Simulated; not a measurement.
The calculation used DFT PBE, scalar-relativistic, plane waves, PAW. All cells share a 420 eV cutoff and Γ-centred k meshes spaced at most about 0.3 Å⁻¹ (about 0.25 or finer for metals, 2π included). No spin polarisation.

These are static total energies at zero pressure.

Question: Which of these relaxed structures of Zn₂O is the lowest in energy?
A.

```
CELL_PARAMETERS angstrom
3.02146 0.00000 0.00000
-1.51073 2.61666 0.00000
0.00000 0.00000 4.62653
ATOMIC_POSITIONS crystal
Zn 0.66667 0.33333 0.71783
Zn 0.33333 0.66667 0.28217
O 0.00000 0.00000 0.00000
```

B.

```
CELL_PARAMETERS angstrom
3.00000 0.00000 0.00000
-1.50000 2.59807 0.00000
0.00000 0.00000 9.39625
ATOMIC_POSITIONS crystal
Zn 0.33333 0.66667 0.39269
Zn 0.66667 0.33333 0.89269
Zn 0.33333 0.66667 0.10731
Zn 0.66667 0.33333 0.60731
O 0.00000 0.00000 0.25000
O 0.00000 0.00000 0.75000
```

Answer: A. The other, B, lies 41 meV/atom higher. Forms: A anti-cadmium iodide type, P-3m1; B P6_3/mmc. Counting O atoms around Zn (those within 1.25 times the shortest such distance or 1.15 times the sum of covalent radii, 1.27 where that leaves under three): A has Zn 3; B has Zn 3. Both come from invented guesses. The lowest form computed isn't among them: it has space group P3m1 (No. 156), 13.9 Å³/atom and lies 75 meV/atom below the best shown.

Cells relaxed within their symmetry can be saddle points. Some candidate types were left out of the draw beforehand, so a known form may be missing.
